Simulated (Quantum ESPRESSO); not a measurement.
# RuAl(110), 4 layers against a metal electrode, stepped through the charge of the slab, part 2 of 4

Wanted: a table for RuAl(110), 4 layers against a metal electrode against the charge of the slab, and what can be fitted to it.

Quantum ESPRESSO 7.5; plane-wave DFT, PBE, GBRV ultrasoft pseudopotentials.

So far. Step 2 (Relaxing cell and ions of the reference):  The last row is no step: it is a fresh SCF in the final cell with a new plane-wave basis, -0 meV from the row before.

The structure was built from a prototype and need not be the compound's stable phase.

## (3) Relaxation with pw.x of the reference

What the set-up leaves free in this member is relaxed.

System of this step: RuAl(110), 4 layers. The cell holds 8 atoms: 4 Ru and 4 Al. Its edges and angles: a = 3.004 Å, b = 4.247 Å, c = 21.435 Å, α = 90.0°, β = 90.0°, γ = 90.0°. It derives from RuAl. Vacuum lies along c.

Contents of ref.relax.in:

```
&control
  prefix = 'ref.relax'
  outdir = './out'
  pseudo_dir = './pseudo'
  nstep = 40
  forc_conv_thr = 0.001
  calculation = 'relax'
/
&system
  ibrav = 0
  nat = 8
  ntyp = 2
  ecutwfc = 40
  ecutrho = 200
  occupations = 'smearing'
  smearing = 'mv'
  degauss = 0.02
/
&electrons
  conv_thr = 1e-08
  mixing_beta = 0.4
  electron_maxstep = 120
  mixing_mode = 'local-TF'
/
&ions
/
ATOMIC_SPECIES
  Ru  101.0700  ru_pbe_v1.2.uspp.F.UPF
  Al  26.9815  al_pbe_v1.uspp.F.UPF
CELL_PARAMETERS angstrom
  3.00398414900000 0.00000000000000 0.00000000000000
  0.00000000000000 4.24680713000000 0.00000000000000
  0.00000000000000 0.00000000000000 21.43515778537314
ATOMIC_POSITIONS crystal
  Ru  0.000000000000 0.000000000000 0.351407422358
  Al  0.500000000000 0.500000000000 0.351407422358
  Ru  0.000000000000 0.500000000000 0.450469140786
  Al  0.500000000000 0.000000000000 0.450469140786
  Ru  0.000000000000 0.000000000000 0.549530859214
  Al  0.500000000000 0.500000000000 0.549530859214
  Ru  0.000000000000 0.500000000000 0.648592577642
  Al  0.500000000000 0.000000000000 0.648592577642
K_POINTS automatic
  10 8 1 0 0 0
```

The run is started by

```
$ OMP_NUM_THREADS=1 mpirun -n 4 pw.x -nk 4 -in ref.relax.in > ref.relax.out
```

The program printed:

```text
[banner, memory and clock lines left out]
Program PWSCF v.7.5 starts

          URL

     Message from routine setup:
     using ibrav=0 with symmetry is DISCOURAGED, use correct ibrav instead

     G-vector sticks info

     bravais-lattice index     =            0
     lattice parameter (alat)  =       5.6767  a.u.
     unit-cell volume          =    1845.3700 (a.u.)^3
     number of atoms/cell      =            8
     number of atomic types    =            2
     number of electrons       =        76.00
     number of Kohn-Sham states=           46
     kinetic-energy cutoff     =      40.0000  Ry
     charge density cutoff     =     200.0000  Ry
     scf convergence threshold =      1.0E-08
     mixing beta               =       0.4000
     number of iterations used =            8  local-TF  mixing
     energy convergence thresh.=      1.0E-04
     force convergence thresh. =      1.0E-03
     Exchange-correlation= SLA  PW   PBE  PBE
                           (   1   4   3   4   0   0   0)
     nstep                     =           40

     celldm(1)=   5.676707  celldm(2)=   0.000000  celldm(3)=   0.000000
     celldm(4)=   0.000000  celldm(5)=   0.000000  celldm(6)=   0.000000

     crystal axes: (cart. coord. in units of alat)
               a(1) = (   1.000000   0.000000   0.000000 )
               a(2) = (   0.000000   1.413725   0.000000 )
               a(3) = (   0.000000   0.000000   7.135576 )

     reciprocal axes: (cart. coord. in units 2 pi/alat)
               b(1) = (  1.000000  0.000000  0.000000 )
               b(2) = (  0.000000  0.707351  0.000000 )
               b(3) = (  0.000000  0.000000  0.140143 )

     PseudoPot. # 1 for Ru read from file:
     ./pseudo/ru_pbe_v1.2.uspp.F.UPF
     Pseudo is Ultrasoft + core correction, Zval = 16.0
     Generated by new atomic code, or converted to UPF format
     Using radial grid of  967 points,  6 beta functions with:
                l(1) =   0
                l(2) =   0
                l(3) =   1
                l(4) =   1
                l(5) =   2
                l(6) =   2
     Q(r) pseudized with  8 coefficients,  rinner =    1.300   1.300   1.300
                                                       1.300   1.300

     PseudoPot. # 2 for Al read from file:
     ./pseudo/al_pbe_v1.uspp.F.UPF
     Pseudo is Ultrasoft + core correction, Zval =  3.0
     Generated by new atomic code, or converted to UPF format
     Using radial grid of  893 points,  3 beta functions with:
                l(1) =   0
                l(2) =   1
                l(3) =   2
     Q(r) pseudized with  8 coefficients,  rinner =    0.900   0.900   0.900
                                                       0.900   0.900

     atomic species   valence    mass     pseudopotential
     Ru               16.00   101.07000     Ru( 1.00)
     Al                3.00    26.98150     Al( 1.00)

      8 Sym. Ops., with inversion, found ( 4 have fractional translation)

   Cartesian axes

     site n.     atom                  positions (alat units)
         1        Ru     tau(   1) = (   0.0000000   0.0000000   2.5074944  )
         2        Al     tau(   2) = (   0.5000000   0.7068624   2.5074944  )
         3        Ru     tau(   3) = (   0.0000000   0.7068624   3.2143569  )
         4        Al     tau(   4) = (   0.5000000   0.0000000   3.2143569  )
         5        Ru     tau(   5) = (   0.0000000   0.0000000   3.9212193  )
         6        Al     tau(   6) = (   0.5000000   0.7068624   3.9212193  )
         7        Ru     tau(   7) = (   0.0000000   0.7068624   4.6280818  )
         8        Al     tau(   8) = (   0.5000000   0.0000000   4.6280818  )

     number of k points=    30  Marzari-Vanderbilt smearing, width (Ry)=  0.0200
                       cart. coord. in units 2pi/alat
        k(    1) = (   0.0000000   0.0000000   0.0000000), wk =   0.0250000
        k(    2) = (   0.0000000   0.0884189   0.0000000), wk =   0.0500000
        k(    3) = (   0.0000000   0.1768378   0.0000000), wk =   0.0500000
        k(    4) = (   0.0000000   0.2652567   0.0000000), wk =   0.0500000
        k(    5) = (   0.0000000  -0.3536756   0.0000000), wk =   0.0250000
        k(    6) = (   0.1000000   0.0000000   0.0000000), wk =   0.0500000
        k(    7) = (   0.1000000   0.0884189   0.0000000), wk =   0.1000000
        k(    8) = (   0.1000000   0.1768378   0.0000000), wk =   0.1000000
        k(    9) = (   0.1000000   0.2652567   0.0000000), wk =   0.1000000
        k(   10) = (   0.1000000  -0.3536756   0.0000000), wk =   0.0500000
        k(   11) = (   0.2000000   0.0000000   0.0000000), wk =   0.0500000
        k(   12) = (   0.2000000   0.0884189   0.0000000), wk =   0.1000000
        k(   13) = (   0.2000000   0.1768378   0.0000000), wk =   0.1000000
        k(   14) = (   0.2000000   0.2652567   0.0000000), wk =   0.1000000
        k(   15) = (   0.2000000  -0.3536756   0.0000000), wk =   0.0500000
        k(   16) = (   0.3000000   0.0000000   0.0000000), wk =   0.0500000
        k(   17) = (   0.3000000   0.0884189   0.0000000), wk =   0.1000000
        k(   18) = (   0.3000000   0.1768378   0.0000000), wk =   0.1000000
        k(   19) = (   0.3000000   0.2652567   0.0000000), wk =   0.1000000
        k(   20) = (   0.3000000  -0.3536756   0.0000000), wk =   0.0500000
        k(   21) = (   0.4000000   0.0000000   0.0000000), wk =   0.0500000
        k(   22) = (   0.4000000   0.0884189   0.0000000), wk =   0.1000000
        k(   23) = (   0.4000000   0.1768378   0.0000000), wk =   0.1000000
        k(   24) = (   0.4000000   0.2652567   0.0000000), wk =   0.1000000
        k(   25) = (   0.4000000  -0.3536756   0.0000000), wk =   0.0500000
        k(   26) = (  -0.5000000   0.0000000   0.0000000), wk =   0.0250000
        k(   27) = (  -0.5000000   0.0884189   0.0000000), wk =   0.0500000
        k(   28) = (  -0.5000000   0.1768378   0.0000000), wk =   0.0500000
        k(   29) = (  -0.5000000   0.2652567   0.0000000), wk =   0.0500000
        k(   30) = (  -0.5000000  -0.3536756   0.0000000), wk =   0.0250000

     Dense  grid:    88099 G-vectors     FFT dimensions: (  25,  40, 192)

     Smooth grid:    63141 G-vectors     FFT dimensions: (  24,  36, 180)

     Initial potential from superposition of free atoms

     starting charge      71.9901, renormalised to      76.0000

     negative rho (up, down):  3.131E-01 0.000E+00
     Starting wfcs are   68 randomized atomic wfcs

     per-process dynamical memory:   120.3 Mb

     Self-consistent Calculation

     iteration #  1     ecut=    40.00 Ry     beta= 0.40
[...]
5.8911   6.4046   6.6234   7.2993   7.3859   7.9829

          k = 0.4000 0.0884 0.0000 (  7878 PWs)   bands (ev):

   -68.2947 -68.2804 -68.1184 -68.1183 -38.4292 -38.4064 -38.3889 -38.3771
   -38.2987 -38.2909 -38.2811 -38.2810 -38.1464 -38.1445 -38.0889 -38.0886
    -2.9164  -2.2329  -1.5212  -1.0167  -0.6659  -0.5604  -0.1133   0.0316
     0.1230   0.8527   1.2469   1.6081   1.7686   1.8816   2.0517   2.6072
     2.7960   3.1675   3.2336   3.5488   3.7104   4.1159   4.2664   5.2182
     5.9028   6.3473   6.5579   6.7089   7.5145   7.5593

          k = 0.4000 0.1768 0.0000 (  7879 PWs)   bands (ev):

   -68.2929 -68.2819 -68.1184 -68.1184 -38.4260 -38.4085 -38.3944 -38.3835
   -38.2986 -38.2879 -38.2813 -38.2813 -38.1466 -38.1410 -38.0902 -38.0863
    -2.6994  -2.1994  -1.6164  -1.2769  -0.5016  -0.2192   0.0808   0.2039
     0.4579   0.9903   1.4219   1.5069   2.0179   2.0372   2.2964   2.3862
     2.6523   3.0568   3.1033   3.2558   3.5004   3.9647   4.0721   5.0898
     5.5496   5.7174   5.9539   6.1420   7.5611   7.8552

          k = 0.4000 0.2653 0.0000 (  7888 PWs)   bands (ev):

   -68.2902 -68.2843 -68.1185 -68.1185 -38.4215 -38.4120 -38.3980 -38.3913
   -38.2958 -38.2879 -38.2815 -38.2814 -38.1455 -38.1390 -38.0899 -38.0855
    -2.4516  -2.2000  -1.7150  -1.5474  -0.1581   0.2494   0.2859   0.4123
     1.0707   1.2555   1.3703   1.6375   1.8827   2.2185   2.2779   2.4910
     2.7180   2.7244   2.8534   2.9369   3.3725   3.5859   3.8352   3.9529
     4.8858   5.3564   6.0678   6.0761   7.4280   7.6065

          k = 0.4000-0.3537 0.0000 (  7882 PWs)   bands (ev):

   -68.2872 -68.2872 -68.1186 -68.1186 -38.4165 -38.4165 -38.3970 -38.3970
   -38.2914 -38.2914 -38.2815 -38.2815 -38.1417 -38.1417 -38.0873 -38.0873
    -2.2710  -2.2710  -1.7144  -1.7144   0.2120   0.2120   0.5662   0.5662
     1.2156   1.2156   1.7695   1.7695   1.9773   1.9773   2.2664   2.2664
     2.7479   2.7479   2.9383   2.9383   3.1046   3.1046   3.5042   3.5042
     5.0029   5.0029   6.1540   6.1540   7.3647   7.3647

          k =-0.5000 0.0000 0.0000 (  7912 PWs)   bands (ev):

   -68.2940 -68.2785 -68.1170 -68.1169 -38.4489 -38.4236 -38.3840 -38.3727
   -38.2987 -38.2985 -38.2963 -38.2908 -38.1476 -38.1413 -38.0886 -38.0857
    -1.9232  -1.7664  -1.7559  -1.3378  -0.7913  -0.7131  -0.5669  -0.0459
    -0.0189   0.9419   1.1003   1.2948   1.4291   1.7092   1.9534   2.8062
     3.0416   3.1934   3.2467   3.7846   4.3346   4.5261   4.7001   5.7862
     5.9756   6.0695   6.3159   7.0330   7.2702   7.8534

          k =-0.5000 0.0884 0.0000 (  7896 PWs)   bands (ev):

   -68.2933 -68.2790 -68.1170 -68.1170 -38.4477 -38.4243 -38.3867 -38.3750
   -38.2987 -38.2986 -38.2968 -38.2889 -38.1447 -38.1428 -38.0871 -38.0867
    -1.9753  -1.8482  -1.5990  -1.3871  -0.8860  -0.5853  -0.4303   0.0059
     0.1059   0.8726   1.1706   1.5136   1.6133   1.8371   1.9762   2.7175
     2.8057   3.2109   3.3008   3.6731   4.2222   4.3402   4.7781   5.7527
     5.8785   5.9576   6.1322   6.7961   7.2967   8.2354

          k =-0.5000 0.1768 0.0000 (  7892 PWs)   bands (ev):

   -68.2915 -68.2806 -68.1171 -68.1171 -38.4444 -38.4265 -38.3922 -38.3813
   -38.2989 -38.2989 -38.2966 -38.2860 -38.1448 -38.1394 -38.0883 -38.0844
    -2.0900  -2.0166  -1.4988  -1.1499  -1.1361  -0.2354  -0.0560   0.1366
     0.5452   1.0110   1.3980   1.5987   1.8400   1.8847   2.4141   2.4929
     2.7176   3.0996   3.1424   3.3495   3.9670   4.2062   4.6194   5.4443
     5.4900   5.5872   5.7084   6.0216   7.4529   8.0112

          k =-0.5000 0.2653 0.0000 (  7902 PWs)   bands (ev):

   -68.2889 -68.2829 -68.1172 -68.1172 -38.4397 -38.4300 -38.3957 -38.3891
   -38.2991 -38.2991 -38.2938 -38.2860 -38.1437 -38.1373 -38.0879 -38.0836
    -2.1901  -2.1596  -1.5834  -1.3985  -0.4958   0.1654   0.4221   0.4425
     1.1275   1.2001   1.3341   1.7884   1.8226   2.1332   2.1677   2.6285
     2.8248   2.9439   3.0050   3.0891   3.7727   3.8719   3.9874   4.7370
     4.7979   5.1923   5.6605   5.7088   7.2666   7.3510

          k =-0.5000-0.3537 0.0000 (  7864 PWs)   bands (ev):

   -68.2858 -68.2858 -68.1172 -68.1172 -38.4346 -38.4346 -38.3947 -38.3947
   -38.2992 -38.2992 -38.2894 -38.2894 -38.1400 -38.1400 -38.0854 -38.0854
    -2.2208  -2.2208  -1.5594  -1.5594   0.1072   0.1072   0.8163   0.8163
     0.9420   0.9420   1.9193   1.9193   2.0649   2.0649   2.1053   2.1053
     2.9389   2.9389   3.1724   3.1724   3.2262   3.2262   4.1879   4.1879
     4.8643   4.8643   5.6612   5.6612   7.0485   7.0485

     the Fermi energy is     3.6010 ev

!    total energy              =    -803.97603182 Ry
     estimated scf accuracy    <          1.2E-11 Ry
     smearing contrib. (-TS)   =       0.00325461 Ry
     internal energy E=F+TS    =    -803.97928642 Ry

     The total energy is F=E-TS. E is the sum of the following terms:
     one-electron contribution =   -4330.93032710 Ry
     hartree contribution      =    2172.80924603 Ry
     xc contribution           =    -121.23502327 Ry
     ewald contribution        =    1475.37681792 Ry

     convergence has been achieved in  13 iterations

     negative rho (up, down):  3.016E-01 0.000E+00

     Forces acting on atoms (cartesian axes, Ry/au):

     atom    1 type  1   force =     0.00000000    0.00000000    0.00177995
     atom    2 type  2   force =     0.00000000    0.00000000    0.00138607
     atom    3 type  1   force =     0.00000000    0.00000000   -0.00028219
     atom    4 type  2   force =     0.00000000    0.00000000    0.00073810
     atom    5 type  1   force =     0.00000000    0.00000000    0.00028219
     atom    6 type  2   force =     0.00000000    0.00000000   -0.00073810
     atom    7 type  1   force =     0.00000000    0.00000000   -0.00177995
     atom    8 type  2   force =     0.00000000    0.00000000   -0.00138607

     Total force =     0.003380     Total SCF correction =     0.000021
     Energy error            =      1.0E-04 Ry
     Gradient error          =      1.8E-03 Ry/Bohr

     number of scf cycles    =   5
     number of bfgs steps    =   4

     energy             old  =    -803.9759319179 Ry
     energy             new  =    -803.9760318178 Ry

     CASE: energy            _new < energy            _old

     new trust radius        =       0.0132136174 bohr
     new conv_thr            =            1.0E-10 Ry

ATOMIC_POSITIONS (crystal)
Ru               0.0000000000        0.0000000000        0.3526899453
Al               0.5000000000        0.5000000000        0.3515840224
Ru               0.0000000000        0.5000000000        0.4511557329
Al               0.5000000000        0.0000000000        0.4506727074
Ru               0.0000000000        0.0000000000        0.5488442671
Al               0.5000000000        0.5000000000        0.5493272926
Ru               0.0000000000        0.5000000000        0.6473100547
Al               0.5000000000        0.0000000000        0.6484159776

     XML data file
     NEW-OLD atomic charge density approx. for the potential

     negative rho (up, down):  3.003E-01 0.000E+00

     per-process dynamical memory:   133.8 Mb

     Self-consistent Calculation

     iteration #  1     ecut=    40.00 Ry     beta= 0.40
     Davidson diagonalization with overlap
     ethr =  1.00E-06,  avg # of iterations =  6.1

     negative rho (up, down):  3.003E-01 0.000E+00

     total energy              =    -803.97585484 Ry
     estimated scf accuracy    <       0.00895403 Ry

     iteration #  2     ecut=    40.00 Ry     beta= 0.40
     Davidson diagonalization with overlap
     ethr =  1.18E-05,  avg # of iterations =  1.0

     negative rho (up, down):  3.003E-01 0.000E+00

     total energy              =    -803.97606374 Ry
     estimated scf accuracy    <       0.00078245 Ry

     iteration #  3     ecut=    40.00 Ry     beta= 0.40
     Davidson diagonalization with overlap
     ethr =  1.03E-06,  avg # of iterations =  1.3

     negative rho (up, down):  3.002E-01 0.000E+00

     total energy              =    -803.97601174 Ry
```

It took 9.6 min on 4 MPI ranks of Intel Xeon Platinum 8488C (Sapphire Rapids), shared host; peak memory 0.92 GiB.

Step by step:

```csv
step,energy less that of the first step (eV),largest force (eV/Å)
1,0.0000,0.1600
2,-0.0016,0.1434
3,-0.0029,0.1236
4,-0.0044,0.0929
5,-0.0058,0.0458
6,-0.0063,0.0381
7,-0.0064,0.0328
8,-0.0065,0.0231
```

The atoms that moved most (Å):

```csv
atom,dx,dy,dz,length
Ru7,0.000,0.000,-0.030,0.030
Ru1,0.000,0.000,0.030,0.030
Ru5,0.000,0.000,-0.014,0.014
Ru3,0.000,0.000,0.014,0.014
Al8,0.000,0.000,-0.007,0.007
Al2,0.000,0.000,0.007,0.007
Al4,0.000,0.000,0.006,0.006
Al6,0.000,0.000,-0.006,0.006
```

Read from the output:

* free energy: -10938.6519 eV
* Fermi energy: 3.603 eV

(Part 2 of 4 ends here.)

[Logs are printed without paths, hosts, clocks, repeated set-up lines and the standing remarks that a program may print on its own settings, such as how far it seeks lower states.]

[Hosts, paths, dates, database ids (printed as entryN), source tags and the programs' standing remarks are cut or masked in the printed files.]

[Maps of the electrostatic potential energy from the unnamed code leave out the sawtooth potential of an applied field or a dipole correction, so their vacuum need not be flat; planar profiles and work functions include it.]
